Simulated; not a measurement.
Theory: DFT PBE, scalar-relativistic, plane waves, PAW. All cells share a 420 eV cutoff and Γ-centred k meshes spaced about 0.3 Å⁻¹ or finer (0.25 for metals, 2π included). No spin polarisation.

Temperature and zero-point effects are left out.

Compare these two cells of Sc2Ga5As, each relaxed at this level.

A.

```
CELL_PARAMETERS angstrom
3.90058 0.00000 0.00000
0.00000 3.90058 0.00000
0.00000 0.00000 9.44608
ATOMIC_POSITIONS crystal
Sc 0.50000 0.50000 0.50000
Sc 0.00000 0.00000 0.00000
Ga 0.00000 0.50000 0.75967
Ga 0.50000 0.00000 0.75967
Ga 0.50000 0.50000 0.00000
Ga 0.00000 0.50000 0.24033
Ga 0.50000 0.00000 0.24033
As 0.00000 0.00000 0.50000
```

B.

```
CELL_PARAMETERS angstrom
4.05989 0.00000 0.00000
0.00000 4.05989 0.00000
0.00000 0.00000 8.69124
ATOMIC_POSITIONS crystal
Sc 0.00000 0.00000 0.50000
Sc 0.00000 0.00000 0.00000
Ga 0.00000 0.50000 0.74010
Ga 0.50000 0.00000 0.74010
Ga 0.50000 0.50000 0.50000
Ga 0.00000 0.50000 0.25990
Ga 0.50000 0.00000 0.25990
As 0.50000 0.50000 0.00000
```

Question: Which placement of the atoms is lower in energy, and by how much?

Answer: B is lower, by 13 meV/atom. The two share one framework of sites and differ in which element sits where. A has space group P4/mmm (No. 123), 18.0 Å³/atom and no gap on its mesh; B has space group P4/mmm (No. 123), 17.9 Å³/atom and no gap. Counting Ga or Sc atoms around As (for each partner element, those within 1.25 times its shortest distance or 1.15 times the sum of covalent radii, where it is the nearest in units of that sum or under 1.3; a plus sign parts groups by distance over the sum of covalent radii), A has As 4 and B has As 4+8. In A, Sc on its first site is surrounded by 4 As at 2.76 Å and 8 Ga at 3.13 Å; Ga on a site of symmetry 2mm is surrounded by 4 Ga at 2.76 Å, 2 Ga at 2.99 Å, 4 Sc at 2.99–3.13 Å and 2 As at 3.13 Å; As is surrounded by 4 Sc at 2.76 Å and 8 Ga at 3.13 Å; 2 more sites not described. In B, Sc on its first site is surrounded by 12 Ga at 2.87–2.91 Å; Ga on a site of symmetry 2mm is surrounded by 6 Ga at 2.87–2.91 Å, 4 Sc at 2.91–3.04 Å and 2 As at 3.04 Å; As is surrounded by 4 Sc at 2.87 Å and 8 Ga at 3.04 Å; 2 more sites not described. Both come from invented guesses. The lowest form computed isn't among them: it has space group P4/nmm (No. 129), 18.4 Å³/atom and lies 20 meV/atom below the best shown.

The k mesh leaves some 4 meV/atom of noise in the energy of each metallic cell.

Run times: 8 of the runs behind this (PBE cell relaxation; inputs of 8 to 16 atoms) needed 52 s to 8 min of wall time each (median 2.6 min), on one thread of Intel Xeon at 2.7 GHz. Launch command: `dft run input.yaml --threads 1 --pin off --max-ram 2560MiB --backend cpu --events-out ev --progress --plain --runs-dir out`. The hosts were shared with other jobs. The program was a development build.
